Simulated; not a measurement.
## CuO under changes of volume

One of the cells (12.605 Å³/atom); the others are scaled copies at fixed shape and fractional positions:

```
CELL_PARAMETERS angstrom
3.28802 0.00000 0.00000
-1.64401 2.84751 0.00000
0.00000 0.00000 5.38502
ATOMIC_POSITIONS crystal
Cu 0.66667 0.33333 0.00000
Cu 0.33333 0.66667 0.50000
O 0.66667 0.33333 0.62520
O 0.33333 0.66667 0.12520
```

Measurements of this composition are mostly on another form, of space group No. 15.

```yaml
Program: an electronic-structure code
Functional: PBE
Potentials_or_basis: built-in PAW
Cutoff: "420 eV (not typed: the program's choice for these potentials)"
k_mesh: 9 × 9 × 5
Occupations: fermi-dirac, width 0.05 eV
Spin: no spin polarisation
```

| volume (Å³/atom) | energy over the lowest point (meV/atom) | pressure (GPa) | largest force (eV/Å) |
| --- | --- | --- | --- |
| 11.848 | 0.00 | -2.5 | 0.102 |
| 12.100 | 6.07 | -5.0 | 0.092 |
| 12.352 | ? | ? | ? |
| 12.605 | 28.81 | -9.1 | 0.074 |
| 12.857 | 44.68 | -10.8 | 0.067 |
| 13.109 | 63.11 | -12.4 | 0.059 |
| 13.361 | 83.74 | -13.7 | 0.053 |

What does the run at 12.352 Å³/atom give?

Energy over the lowest point 15.84 meV/atom; pressure -7.2 GPa; largest force 0.083 eV/Å.

Worked out: A Birch-Murnaghan fit of order 3 (a polynomial in V^(-2/3)) to the other rows has its minimum at 11.61 Å³/atom, just outside them, with B0 = V·E''(V) = 136 GPa and B' = 4.6 at fixed shape and positions, which overstates the stiffness. It gives 15.79 meV/atom at 12.352 Å³/atom, against the run's 15.84, and -dE/dV = -7.3 GPa, against -7.2.

Energies are extrapolated to zero smearing.

Caveats: the run has no spin polarisation.

Time and hardware: 7 timed runs behind this (PBE single point; inputs of 4 atoms) needed 2.3 to 3.5 s of wall time each (median 3.1 s), on 2 threads of Arm Neoverse V1. Launch command: `dft run input.yaml --threads 2 --pin off --max-ram 5632MiB --backend cpu --events-out ev --progress --plain --runs-dir out`. The hosts were shared with other jobs. The program was a development build.
